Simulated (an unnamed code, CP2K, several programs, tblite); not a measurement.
Energy against volume for In₂PN, ordered on the zincblende lattice (P-4m2) with 4 atoms a cell, at fixed shape and fractional coordinates, computed by several methods (PBE and r2SCAN, where shown, with plane waves in the unnamed code); the cell shown is that of r2SCAN. With free coordinates or axes held, a curve is too stiff, and on another method's shape its minimum isn't the method's own volume. The symmetry is P-4m2 (No. 115, tetragonal); conventional cell a = 3.862 Å, c = 5.427 Å, 20.24 Å³ an atom. N has 4 In at 2.24 Å; In has 2 N at 2.24 Å and 2 P at 2.50 Å; P has 4 In at 2.50 Å. All values are calculated for a non-magnetic cell, which may be hypothetical. Energies count from each curve's lowest point; fits are third-order Birch-Murnaghan.

```cif
data_structure
_symmetry_space_group_name_H-M 'P-4m2'
_symmetry_Int_Tables_number 115
_cell_length_a 3.8622
_cell_length_b 3.8622
_cell_length_c 5.4271
_cell_angle_alpha 90.000
_cell_angle_beta 90.000
_cell_angle_gamma 90.000
_cell_volume 80.95
loop_
_atom_site_label
_atom_site_type_symbol
_atom_site_symmetry_multiplicity
_atom_site_Wyckoff_symbol
_atom_site_fract_x
_atom_site_fract_y
_atom_site_fract_z
_atom_site_occupancy
N1 N 1 a 0.00000 0.00000 0.00000 1
In1 In 2 g 0.00000 0.50000 0.79175 1
P1 P 1 c 0.50000 0.50000 0.50000 1
```

GFN2-xTB (tblite), on the shape of the cell shown, as a cluster of 72 atoms at the zone centre:

| V (Å³/atom) | E (meV/atom) |
| --- | --- |
| 17.810 | 89.42 |
| 19.024 | 20.89 |
| 20.238 | 0.00 |
| 21.452 | 10.70 |
| 22.667 | 43.09 |

V₀ = 20.36 Å³ an atom and B₀ = 67 GPa.

PBE/SZV (CP2K), on the shape of the cell shown:
```
V (Å³/atom)  E (meV/atom)
     17.810        267.68
     19.024        115.18
     20.238         32.42
     21.452          0.00
     22.667          3.97
```
V₀ = 21.89 Å³ an atom and B₀ = 77 GPa.

r2SCAN, on the shape of its own relaxed cell:

| V (Å³/atom) | E (meV/atom) |
| --- | --- |
| 19.024 | 23.74 |
| 19.631 | 5.52 |
| 20.238 | 0.00 |
| 20.845 | 5.22 |
| 21.452 | 19.52 |

V₀ = 20.23 Å³ an atom and B₀ = 94 GPa.

Q: PBE/DZVP (CP2K), on the shape of the cell shown, gives

| V (Å³/atom) | E (meV/atom) |
| --- | --- |
| 17.810 | 173.02 |
| 19.024 | 58.83 |
| 20.238 | 7.00 |
| 21.452 | 0.00 |
| 22.667 | 25.21 |

What equilibrium volume and bulk modulus follow?

A: V₀ = 21.06 Å³ an atom and B₀ = 81 GPa.

light PBE (260 eV and a coarse mesh), on the shape of the cell shown:
```
V (Å³/atom)  E (meV/atom)
     18.619         71.31
     19.429         30.68
     20.238          4.24
     21.048          0.00
     21.857          7.65
     22.667         29.49
```
The points scatter about the fit by more than 0.3 meV an atom, since at so low a cutoff the number of plane waves jumps with the volume, so no fit is quoted.

Wall times, where recorded: PBE single point in the unnamed code (6 runs, 4 atoms), 0.73 to 1.1 s each on 2 threads; r2SCAN single point in the unnamed code (5 runs, 4 atoms), 6.9 to 7.8 s each on 2 threads. They ran on Arm Neoverse V1. The times give a sense of scale. The hosts were shared, so the times are rough. The unnamed code was a development build.
